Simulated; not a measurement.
Theory: DFT PBE, scalar-relativistic, plane waves, PAW. Cutoff 420 eV, Γ-centred meshes of about 0.25 Å⁻¹ or finer for metals and 0.3 Å⁻¹ for insulators (2π included), Gaussian smearing. No spin polarisation.

These are static total energies at zero pressure.

Two relaxed structures of Si3Bi2Te2:

A. Space group R-3m (No. 166), trigonal, a = 6.053 Å, c = 16.721 Å. Si is surrounded by 2 Te at 2.93 Å, 4 Si at 3.03 Å, 2 Bi at 3.03 Å and 2 Bi at 3.29 Å; Bi on its first site is surrounded by 6 Si at 3.03 Å and 2 Te at 3.22 Å; Bi on its second site has 6 Si at 3.29 Å and 6 Te at 3.52 Å; around Te lie 3 Si at 2.93 Å, 1 Bi at 3.22 Å, 3 Bi at 3.52 Å and 3 Te at 3.60 Å.

B. Space group R3m (No. 160), trigonal, a = 6.079 Å, c = 16.991 Å. Si has 2 Si at 2.53 Å, 2 Bi at 2.86–2.95 Å and 3 Te at 2.98–3.06 Å; Bi on its first site has 3 Si at 2.86 Å, 3 Te at 3.56 Å, 3 Bi at 3.84 Å, 3 Si at 3.95 Å and 3 Te at 3.96 Å; Bi on its second site is surrounded by 3 Si at 2.95 Å, 1 Te at 3.38 Å, 3 Te at 3.63 Å, 3 Bi at 3.84 Å, 1 Bi at 4.11 Å and 3 Te at 4.19 Å; around Te on its first site lie 3 Si at 2.98 Å, 1 Te at 3.23 Å and 6 Bi at 3.56–3.63 Å; Te on its second site is surrounded by 6 Si at 3.06 Å, 1 Te at 3.23 Å and 1 Bi at 3.38 Å.

Question: Which is lower in energy, and by how much?

Answer: B is lower, by 51 meV/atom. A has space group R-3m (No. 166), 25.3 Å³/atom and no gap on its mesh; B has space group R3m (No. 160), 25.9 Å³/atom and no gap. Counting Si or Te atoms around Bi (for each partner element, those within 1.25 times its shortest distance or 1.15 times the sum of covalent radii, where it is the nearest in units of that sum or under 1.3; a plus sign parts groups by distance over the sum of covalent radii; the shortest distance is added where it exceeds 1.18 times the sum of covalent radii; a slash parts the counts of unlike sites), A has Bi 8/12 from 3.3 Å and B has Bi 9/7+3. B holds Si–Si units of three or more atoms (shortest 2.53 Å); in A the shortest Si–Si distance is 3.03 Å. Even the lower one lies +0.39 eV/atom against the reference forms of the elements (uncorrected), so neither is stable at this level. Both come from trial cells of a structure search, whose lowest cell (Fmm2, 31.9 Å³/atom) lies 87 meV/atom below the lower of the two.

Spin–orbit coupling, which can matter for Bi and Te, is left out. Cells relaxed within their symmetry can be saddle points. Some candidate types were left out of the draw beforehand, so a known form may be missing.

Timing: 3 of the runs behind this (PBE cell relaxation; inputs of 7 atoms) took 78 s to 3.8 min of wall time each, on one thread of Intel Xeon Platinum 8488C (Sapphire Rapids). Launch command: `dft run input.yaml --threads 1 --pin off --max-ram 2560MiB --backend cpu --events-out ev --progress --plain --runs-dir out`. The hosts were shared with other jobs. The program was a development build.
